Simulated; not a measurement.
## Relaxing yttrium (A15)

These are results of DFT, r2SCAN, plane waves (500 eV) with PAW, scalar-relativistic, not measurements. (PAW data from PBE, frozen cores regenerated.)

k-point mesh 4×4×4, Fermi-Dirac smearing 0.1 eV, no spin polarisation. Cell and atoms relax.

Starting structure:

```xyz
8
Lattice="6.4158 0.0000 0.0000 0.0000 6.4158 0.0000 0.0000 0.0000 6.4158" Properties=species:S:1:pos:R:3 pbc="T T T"
Y     0.0000    0.0000    0.0000
Y     3.2079    3.2079    3.2079
Y     1.6040    0.0000    3.2079
Y     4.8119    0.0000    3.2079
Y     3.2079    1.6040    0.0000
Y     3.2079    4.8119    0.0000
Y     0.0000    3.2079    1.6040
Y     0.0000    3.2079    4.8119
```

Question: What cell does the relaxation end in?

Answer: Pm-3n with a = 6.521 Å; 34.65 Å³ per atom against 33.01 at the start (5.0 %).

Question: How much energy does the relaxation gain?

Answer: 9.1 meV per atom.

Time and hardware: the r2SCAN relaxation behind this (8 atoms in its input) took 65 s of wall time on 2 threads (processor not recorded). The program was a development build.
